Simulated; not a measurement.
## Relaxing BaPb₃

The calculation used an electronic-structure code, DFT PBE, scalar-relativistic, plane waves, PAW. Cutoff 420 eV, Γ-centred k mesh, Gaussian smearing, no spin polarisation in the final step.

BaPb₃ was placed on the TiAl3 (D0_22) structure type (I4/mmm, No. 139), with Ba in place of Ti, Pb in place of Al, at a guessed volume.

```yaml
crystal:
  lattice:
    - [-2.49535, 2.49535, 5.57403]
    - [2.49535, -2.49535, 5.57403]
    - [2.49535, 2.49535, -5.57403]
  atoms:
    - { symbol: Ba, position: [0.00000, 0.00000, 0.00000] }
    - { symbol: Pb, position: [0.50000, 0.50000, 0.00000] }
    - { symbol: Pb, position: [0.25000, 0.75000, 0.50000] }
    - { symbol: Pb, position: [0.75000, 0.25000, 0.50000] }
```

Cell and atoms relax at zero pressure; the relaxation can't lower the symmetry of the start.

Energies over the elements count from the elements' standard structures at the same level, with no empirical corrections.

(1) Describe the relaxed structure.

(2) What are its volume, energy, density and gap?

## Answers

(1) It keeps I4/mmm (No. 139). The result has the TiAl3 (D0_22) structure. Conventional cell: a = 5.147 Å, c = 10.389 Å. Ba is coordinated by 12 Pb at 3.64–3.66 Å; around Pb on Wyckoff site b (1 atom of the primitive cell) lie 4 Ba at 3.64 Å and 8 Pb at 3.66 Å; Pb on Wyckoff site d (2 atoms of the primitive cell) is coordinated by 8 Pb at 3.64–3.66 Å and 4 Ba at 3.66 Å.

```
Ba Pb
1.0
    -2.57358    2.57358    5.19426
     2.57358   -2.57358    5.19426
     2.57358    2.57358   -5.19426
Ba Pb
1 3
Direct
  0.00000 0.00000 0.00000
  0.50000 0.50000 0.00000
  0.25000 0.75000 0.50000
  0.75000 0.25000 0.50000
```

(2) The volume per atom is 34.40 Å³, the density is 9.16 g/cm³ and the energy over the elements is -0.32 eV/atom. The gap on the 14×14×14 mesh is 0 eV (a metal).

The final run used a 14×14×14 mesh on its 4-atom cell and 0.10 eV smearing. The k mesh leaves about 4 meV/atom of noise in metals. Spin–orbit coupling is left out. Symmetry constrained the relaxation, so the result can be a saddle point.

Cost: 2 runs of about 6 core-minutes in all, on Arm Neoverse V1 (shared hosts).